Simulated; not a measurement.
Structure types of GaSb were relaxed at one common pressure (all-electron LAPW under PBE, scalar-relativistic, no spin polarisation, zero temperature). They take these volumes:

| type | space group | V (Å³/atom) |
| --- | --- | --- |
| rocksalt | Fm-3m | 15.12 |
| CsCl | Pm-3m | 14.37 |
| zincblende | F-43m | 17.61 |
| distorted wurtzite | P6_3mc | 14.87 |
| distorted NiAs | P6_3/mmc | 14.91 |

Question: At about which pressure, and is the densest type also the lowest in enthalpy?

Answer: 82 GPa. The densest is CsCl, and it is also the lowest in enthalpy among these.

Run times: 5 timed runs behind this (inputs of 2 to 4 atoms) took 25 to 58 s of wall time each (median 44 s), on one thread of Intel Xeon 6975P-C (Granite Rapids). The hosts were shared with other jobs. The program was a development build.
